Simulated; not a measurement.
System: LuN (rock salt type), 2 atoms in the cell.

```xyz
2
Lattice="0.0000 2.3800 2.3800 2.3800 0.0000 2.3800 2.3800 2.3800 0.0000" Properties=species:S:1:pos:R:3 pbc="T T T"
Lu    0.0000    0.0000    0.0000
N     2.3800    2.3800    2.3800
```

All numbers below come from r²SCAN, plane waves, PAW datasets (generated soft set 1) in a development build.

Cutoff 500 eV; k-mesh 6×6×6 Γ-centred; Fermi–Dirac smearing of 0.02 eV; no spin polarisation; no spin–orbit coupling.

How large is the gap on this mesh, is it direct, and where do the band edges lie (fractions of the reciprocal vectors of this cell)?

0.24 eV, indirect from (0.000, 0.000, 0.000) to (0.000, -0.500, -0.500); the smallest direct gap is 0.94 eV.

List the levels near the gap at (0.000, 0.000, 0.000), (0.000, 0.000, 0.167), (0.000, 0.167, -0.500), (0.000, 0.333, 0.333), (0.000, -0.500, -0.500), in eV from the top of the valence band (v1 is the highest filled band, c1 the lowest empty one).


| k | v4 | v3 | v2 | v1 | c1 | c2 | c3 |
| --- | --- | --- | --- | --- | --- | --- | --- |
| (0.000, 0.000, 0.000) | -3.25 | 0.00 | 0.00 | 0.00 | 3.54 | 3.54 | 3.54 |
| (0.000, 0.000, 0.167) | -3.25 | -1.58 | -0.91 | -0.91 | 3.76 | 4.30 | 4.30 |
| (0.000, 0.167, -0.500) | -3.28 | -3.28 | -2.65 | -2.30 | 4.43 | 6.86 | 7.67 |
| (0.000, 0.333, 0.333) | -3.31 | -3.11 | -0.77 | -0.77 | 0.86 | 6.74 | 7.25 |
| (0.000, -0.500, -0.500) | -3.30 | -2.52 | -0.70 | -0.70 | 0.24 | 7.84 | 8.14 |

A gap read on the mesh is an upper bound of this method's gap, since the mesh can miss a band edge. Spin–orbit coupling is left out; with heavy elements it can shift the gap and split levels by tenths of an eV. Semilocal functionals give gaps that mostly lie well below measured ones.
